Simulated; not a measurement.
Below is a relaxed structure of VMo3Se8. The cell was found from a structure generator's guess, not taken from experiment.

Computed with DFT PBE, scalar-relativistic, plane waves, PAW. Cutoff 420 eV, Γ-centred mesh, Gaussian smearing, collinear spin.

```yaml
crystal:
  lattice:
    - [3.32507, 0.00000, 0.00000]
    - [-1.66254, 2.87960, 0.00000]
    - [0.00000, 0.00000, 29.82242]
  atoms:
    - { symbol: V, position: [0.33333, 0.66667, 0.00000] }
    - { symbol: Mo, position: [0.66667, 0.33333, 0.24699] }
    - { symbol: Mo, position: [0.66667, 0.33333, 0.75301] }
    - { symbol: Mo, position: [0.33333, 0.66667, 0.50000] }
    - { symbol: Se, position: [0.33333, 0.66667, 0.30291] }
    - { symbol: Se, position: [0.33333, 0.66667, 0.80892] }
    - { symbol: Se, position: [0.66667, 0.33333, 0.05372] }
    - { symbol: Se, position: [0.66667, 0.33333, 0.55591] }
    - { symbol: Se, position: [0.33333, 0.66667, 0.19108] }
    - { symbol: Se, position: [0.33333, 0.66667, 0.69709] }
    - { symbol: Se, position: [0.66667, 0.33333, 0.94628] }
    - { symbol: Se, position: [0.66667, 0.33333, 0.44409] }
```

The zero of energy is the elements' standard structures at the same level; no fitted shifts are applied.

Q: What space group does it have?

A: P-6m2 (No. 187), with V and Mo ordered on 2H molybdenite sites. Conventional cell: a = 3.325 Å, c = 29.822 Å. V has 6 Se at 2.50 Å; Mo on a site of symmetry 3m has 6 Se at 2.54 Å; around Mo on a site of symmetry -6m2 lie 6 Se at 2.54 Å; Se on its first site has 3 Mo at 2.54 Å; 3 more sites not described.

Q: How far does it lie from the elements in energy?

A: −0.691 eV/atom. It lies below the elements, which doesn't yet make it stable against other compounds or structures.

Q: Is it a metal?

A: No, the gap on the 12×12×2 mesh is 0.11 eV.

Q: Which magnetic moments does it keep?

A: 0.08 μB per atom net, the space between the atoms included; by site: V 0.9 μB.

The last run used collinear spin, a 12×12×2 mesh (in the run's order of axes) for its 12-atom cell and Gaussian smearing of 0.10 eV. Weakly bound directions are ill-defined at this level, which has no dispersion term. Kohn–Sham gaps at this level usually fall short of measured ones. No Hubbard U is applied to the 3d shell of V. The reference form of Se is held partly by dispersion forces, which this level lacks. The magnetic state reached may not be the lowest. Small gaps are read on the mesh alone, and bands can cross between its points. A structure relaxed within its symmetry needn't be a true minimum.

Wall-clock times with 12 atoms in the input, where recorded: PBE single point, 78 s; PBE cell relaxation (3 runs), 6 to 22 min each. They ran on 4 threads of Intel Xeon at 2.5 GHz (Skylake/Cascade Lake). Launch command: `dft run input.yaml --threads 4 --pin off --max-ram 8192MiB --backend cpu --events-out ev --progress --plain --runs-dir out`. Each time covers all that its run computed. The hosts were shared with other jobs. The program was a development build.
